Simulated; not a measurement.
Level of theory: DFT PBE, scalar-relativistic, plane waves, PAW. All cells share a 420 eV cutoff and Γ-centred k meshes spaced at most about 0.3 Å⁻¹ (about 0.25 or finer for metals, 2π included). No spin polarisation.

Temperature and zero-point effects are left out.

Question: Which of these relaxed structures of ZrGe5 is the lowest in energy?
A.

```cif
data_structure
_symmetry_space_group_name_H-M 'P4/mmm'
_symmetry_Int_Tables_number 123
_cell_length_a 5.9033
_cell_length_b 5.9033
_cell_length_c 5.3229
_cell_angle_alpha 90.000
_cell_angle_beta 90.000
_cell_angle_gamma 90.000
_cell_volume 185.50
loop_
_atom_site_label
_atom_site_type_symbol
_atom_site_symmetry_multiplicity
_atom_site_Wyckoff_symbol
_atom_site_fract_x
_atom_site_fract_y
_atom_site_fract_z
_atom_site_occupancy
Zr1 Zr 1 d 0.50000 0.50000 0.50000 1
Ge1 Ge 4 m 0.29895 0.00000 0.50000 1
Ge2 Ge 1 c 0.50000 0.50000 0.00000 1
```

B.

```cif
data_structure
_symmetry_space_group_name_H-M 'P-6m2'
_symmetry_Int_Tables_number 187
_cell_length_a 3.1450
_cell_length_b 3.1450
_cell_length_c 13.7746
_cell_angle_alpha 90.000
_cell_angle_beta 90.000
_cell_angle_gamma 120.000
_cell_volume 117.99
loop_
_atom_site_label
_atom_site_type_symbol
_atom_site_symmetry_multiplicity
_atom_site_Wyckoff_symbol
_atom_site_fract_x
_atom_site_fract_y
_atom_site_fract_z
_atom_site_occupancy
Zr1 Zr 1 a 0.00000 0.00000 0.00000 1
Ge1 Ge 2 i 0.66667 0.33333 0.83545 1
Ge2 Ge 2 g 0.00000 0.00000 0.67120 1
Ge3 Ge 1 f 0.66667 0.33333 0.50000 1
```

Answer: B. The other, A, lies 0.50 eV/atom higher. Forms: B P-6m2; A P4/mmm. Counting Ge atoms around Zr (those within 1.25 times the shortest such distance or 1.15 times the sum of covalent radii, 1.27 where that leaves under three; a plus sign parts nearer from farther groups): B has Zr 6; A has Zr 2+8. A holds Ge–Ge nets (shortest 2.37 Å); in B the shortest Ge–Ge distance is 2.90 Å, near bonding range too. Both come from invented guesses. The lowest form computed isn't among them: it has Zr and Ge ordered on hcp sites, space group P-62m (No. 189), 18.8 Å³/atom and lies 140 meV/atom below the best shown. Even the lowest of the cells shown lies +0.13 eV/atom against the elements.

Cells relaxed within their symmetry can be saddle points. Some candidate types were left out of the draw beforehand, so a known form may be missing.
